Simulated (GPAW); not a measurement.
A calculation with GPAW 26.7.0 of TiO (ASE script, structure typed inline):

Contents of run.py:

```python
from ase import Atoms
from ase.dft.bandgap import bandgap
from ase.io import write
from ase.units import Bohr, GPa
from gpaw import GPAW, PW
from gpaw.elf import elf_from_dft_calculation

atoms = Atoms(['Ti', 'O'],
              cell=[[3.00939, 0.0, 0.0],
                    [0.0, 3.00939, 0.0],
                    [0.0, 0.0, 3.68042]],
              scaled_positions=[[0.0, 0.0, 0.0],
                                [0.0, 0.0, 0.5]],
              pbc=True)

calc = GPAW(mode=PW(800),
            xc='PBE',
            kpts={'size': (9, 9, 7), 'gamma': True},
            occupations={'name': 'fermi-dirac', 'width': 0.05},
            nbands=19,
            convergence={'density': 1e-05, 'energy': 1e-05},
            maxiter=150,
            txt='gpaw.txt')
atoms.calc = calc
energy = atoms.get_potential_energy()
forces = atoms.get_forces()
stress = atoms.get_stress()
calc.write('gs.gpw')
write('result.traj', atoms)
print(f'Energy: {energy:.6f} eV')
print('Forces (eV/A):')
print(forces.round(4))
print('Stress (GPa):', (stress / GPa).round(3))
print('Fermi level:', round(calc.get_fermi_level(), 4), 'eV')
print(f'Gap: {bandgap(calc)[0]:.4f} eV, direct: {bandgap(calc, direct=True)[0]:.4f} eV')

# fields on the real-space grid
write('density.cube', atoms, data=calc.get_pseudo_density() * Bohr**3)
write('potential.cube', atoms, data=calc.get_electrostatic_potential())
write('elf.cube', atoms, data=elf_from_dft_calculation(calc).data)
```

Potentials or basis: GPAW PAW data sets (gpaw-data 1.2.1), pw.

Command:

```sh
$ OMP_NUM_THREADS=1 python run.py
```

The cell was built by a generator and needn't be a form met in nature.

Q: Write the same calculation in another form: native input, structure from a POSCAR.

A: As run:

Contents of run.py:

```python
from ase.io import read
from gpaw import PW
from gpaw.dft import DFT

atoms = read('POSCAR')

dft = DFT(atoms,
          mode=PW(800),
          xc='PBE',
          kpts={'size': (9, 9, 7), 'gamma': True},
          occupations={'name': 'fermi-dirac', 'width': 0.05},
          nbands=19,
          convergence={'density': 1e-05, 'energy': 1e-05},
          maxiter=150,
          txt='gpaw.txt')
print(f'Energy: {dft.calculate_energy():.6f} eV')
print('Forces (eV/A):')
print(dft.calculate_forces().round(4))
print('Stress (eV/A^3):', dft.calculate_stress().round(6))
dft.write_gpw_file('gs.gpw')
```

Contents of POSCAR:

```
TiO
1.0
    3.0093900000      0.0000000000      0.0000000000
    0.0000000000      3.0093900000      0.0000000000
    0.0000000000      0.0000000000      3.6804200000
Ti O
1 1
Direct
    0.0000000000      0.0000000000      0.0000000000
    0.0000000000      0.0000000000      0.5000000000
```

Potentials or basis: GPAW PAW data sets (gpaw-data 1.2.1), pw.

Command:

```bash
$ OMP_NUM_THREADS=1 python run.py
```

Both were run:

|  | ASE script, structure typed inline | native input, structure from a POSCAR |
| --- | --- | --- |
| Pressure | 0.7 GPa | 0.7 GPa |
| Band gap on the k mesh | none (metal or under the smearing width) | none (metal or under the smearing width) |

Keys that steer only the numerical path or the files written may differ.

Caveat: semilocal functionals often make such compounds metallic where correlation or magnetic order opens a gap, which also shifts bond lengths.

Cost: two timed runs behind this (PBE single point; inputs of 2 atoms) took 15 s of wall time each, on one thread of Intel Xeon 6975P-C (Granite Rapids). The hosts were shared with other jobs, which can slow a run.
